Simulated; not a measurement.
input.yaml

```yaml
crystal:
  lattice:
    - [2.6378003548, 0.0, 0.0]
    - [0.0, 2.6378003548, 0.0]
    - [0.0, 0.0, 2.6378003548]
  atoms:
    - { symbol: Pt, position: [0.0, 0.0, 0.0] }
hamiltonian:
  xc: revpbe
  pseudopotentials:
    kind: paw
    paw:
      Pt: "pseudopotentials/Pt.paw"
basis:
  ecutwfc: 420
  fft_grid_basis: typed
kpoints:
  mp_grid: { grid: [13, 13, 13], shift: [0, 0, 0] }
magnetization:
  spin_polarized: false
scf:
  occupations: { method: fermi_dirac, width: 0.1 }
  lower_state_search: "off"
output:
  stress: true
```

and its output:

```
Engine: dft, aarch64-unknown-linux-gnu
Pseudopotentials: kind: paw
Pseudopotential: Pt, paw, valence charge 18, recommended cutoff 420 eV (normal) 
Functional definition: revPBE
  parameter kappa = 1.245
  parameter beta = 0.06672455060314922
  exchange = pbe_x(kappa = kappa, mu = beta*pi^2/3)
  correlation = pbe_c(beta = beta)
Crystal: 1 atoms, lattice volume = 18.354 Å³
Basis set: ecut = 420 eV, 365 PW (Γ)
Bands: 13, of which v1, the nominal top of the filled ones, is band 9 counted from 1 (8 counted from 0)
Symmetry: 48 space group operations
Space group: Pm-3m (ITA 221), of the structure as read, at distance tolerance 2.6e-5 Å
k-points: 84 of 2197
Non-local potential: Pt, projectors of the file, l = 0: 3, l = 1: 2, l = 2: 2, l = 3: 1
PAW form: soft (Blöchl's): semilocal exchange-correlation on the pseudo side does not see the compensation charge
PAW frozen core: Pt, regenerated for the run's functional, and the local potential with it (the file was generated under x = pbe(κ = 0.804, μ = 0.2195149727645171), c = pbe(β = 0.06672455060314922))
PAW one-centre angular grid: Pt, 590 points (default); XC on 64 Gauss nodes
Initial density: superposition of atomic densities (neutral atoms: chi_scale 0, normalization atom), corrected by the library's trained network
Initial wavefunctions: pseudopotential atomic-orbital guess
Functional: x = revpbe(κ = 1.245, μ = 0.2195149727645171), c = pbe(β = 0.06672455060314922)
SCF iter   1: F=—  HF=-12532.413696 eV  |F-HF|=—  |Δ(HF+E_count)|=         —  Δρ=5.78e-3  dr2=1.39e-3  ethr=1.77e-3  ⟨swp⟩=4.8  Hψ=5747  notcnv=0
SCF iter   2: F=—  HF=-12532.414324 eV  |F-HF|=—  |Δ(HF+E_count)|=   6.28e-4  Δρ=3.06e-3  dr2=4.51e-4  ethr=7.70e-6  ⟨swp⟩=2.1  Hψ=2126  notcnv=0
SCF iter   3: F=—  HF=-12532.414443 eV  |F-HF|=—  |Δ(HF+E_count)|=   1.19e-4  Δρ=5.89e-4  dr2=5.85e-5  ethr=2.51e-6  ⟨swp⟩=2.2  Hψ=1337  notcnv=0
SCF iter   4: F=—  HF=-12532.414426 eV  |F-HF|=—  |Δ(HF+E_count)|=   1.70e-5  Δρ=1.77e-4  dr2=3.47e-6  ethr=3.25e-7  ⟨swp⟩=2.2  Hψ=1584  notcnv=0
iter 5 did not close the SCF: its close was put off for the readings that it lacked (scf_convergence_deferred on its scf_iter line)
SCF iter   5: F=-12532.414428 eV  HF=-12532.414428 eV  |F-HF|=4.94e-8  |Δ(HF+E_count)|=   1.77e-6  Δρ=3.07e-5  dr2=5.19e-8  ethr=1.93e-8  ⟨swp⟩=2.2  Hψ=1454  notcnv=0
SCF iter   6: F=-12532.414428 eV  HF=-12532.414428 eV  |F-HF|=1.30e-9  |Δ(HF+E_count)|=   5.47e-8  Δρ=4.88e-6  dr2=1.54e-9  ethr=2.88e-10  ⟨swp⟩=2.2  Hψ=3583  notcnv=0
SCF 1 converged in 6 iterations: F = -12532.414428 eV  dr2 = 1.54e-9
SCF converged after 6 iterations
Free energy (F): -12532.414428 eV
Harris-Foulkes:  -12532.414428 eV  (|F-HF|=1.30e-9)
Internal energy: -12532.371012 eV  (E = F + TS)
E sigma→0 (E₀):  -12532.392720 eV
Entropy (-TS):   -0.043416 eV (-43.416 meV/atom)
Fermi energy:    18.024462 eV
--- Per-component energies (eV) ---
  E_band       = -214.578328
  E_kinetic    = 637.105519
  E_local      = -1808.693524  (includes V_loc(G=0)·N_el)
  E_nonlocal   = 199.856073
  E_hartree    = 673.890470
  E_xc         = -261.238683
  E_vxc        = -301.714155  (∫ρ·V_xc dr)
  E_paw        = -9464.095926  (= ΣΔE_a)
  E_vpaw       = -288.913903  (= ΣTr[D̂ρ^β])
  E_aug_tail   = 0.000211  (compensation charges beyond the density's cutoff)
  E_ewald      = -2509.168139
  E_core_change = -0.027013  (= ΣΔE_core)
  E_smearing   = -0.043416  (= −TS)
  E_closure    = 0.000000  (closes the sum)
  Σ components = -12532.414428   (vs F -12532.414428, Δ=0.00e0)
--- Stress (GPa, compression-positive) ---
       -0.027882       0.000000       0.000000
        0.000000      -0.027882       0.000000
        0.000000       0.000000      -0.027882
  P = ⅓ Tr σ = -0.0279 GPa (-0.279 kbar)
```

The revPBE equation of state behind this needed 0.78 s on 2 threads (processor not recorded). The program was a development build.
